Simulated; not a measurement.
Runs of the program on Be. Symmetry: P4/mmm, No. 123, tetragonal system. Conventional cell: a = 2.021 Å, b = 2.021 Å, c = 2.662 Å, α = 90.00°, β = 90.00°, γ = 90.00°. Be (site symmetry 4/mmm) has 4 Be at 2.02 Å as nearest neighbours. The cell was built by a generator and needn't be a form met in nature.

```tsv
task	level	cell	points for each segment of the path	gap on the mesh (eV)	pressure (GPa)	relaxed volume (Å³/atom)
relaxation of cell and atoms	LDA	relaxed	-	none	0.0	10.38
relaxation of cell and atoms	RPBE	relaxed	-	none	0.0	(a)
relaxation of cell and atoms	BLYP	relaxed	-	none	0.0	(b)
relaxation of cell and atoms	revPBE	relaxed	-	none	0.0	11.14
relaxation of cell and atoms	PBE	relaxed	-	none	0.0	10.89
relaxation of cell and atoms	PBEsol	relaxed	-	none	0.0	10.70
band structure	PBE	as given	14	none	0.1	-
relaxation of cell and atoms	RPBE+D3(BJ)	relaxed	-	none	0.0	8.31
```

Alike in all rows: potentials or basis built-in PAW; no spin polarisation; k mesh 13 × 13 × 10; cutoff (eV) 420; smearing fermi-dirac 0.05 eV.

Q: Fill in the values left out.

A: (a) 11.18; (b) 12.11.

Caveats: the plane-wave basis is chosen anew once the cell has moved, so the energies of steps on either side of that aren't comparable (some runs); the PAW data sets come from PBE, with cores solved anew for the run's functional, which leaves a small shift of forces and pressure (some runs); the potentials were made for another functional, which shifts forces and pressure (some runs); the volume moved by over 15 % (some runs); pairwise dispersion overbinds metals, which lowers pressure and volume (some runs).

A k mesh can miss the band edges.

A gap of «none» marks a metal or a gap under the smearing width.

Not every run made on this cell is shown here.

Time and hardware: 8 timed runs behind this took 1 to 4.8 s of wall time each (median 3.1 s), on 2 threads of Arm Neoverse V1 or Arm Neoverse V2. Among them: PBE band structure, 1 s; PBE cell relaxation, 1.9 s; RPBE cell relaxation, 3.1 s; revPBE cell relaxation, 3.2 s; LDA cell relaxation, 3.6 s; BLYP cell relaxation, 4.8 s. The times give a sense of scale, and aren't a controlled comparison. The hosts were shared with other jobs. The program was a development build.
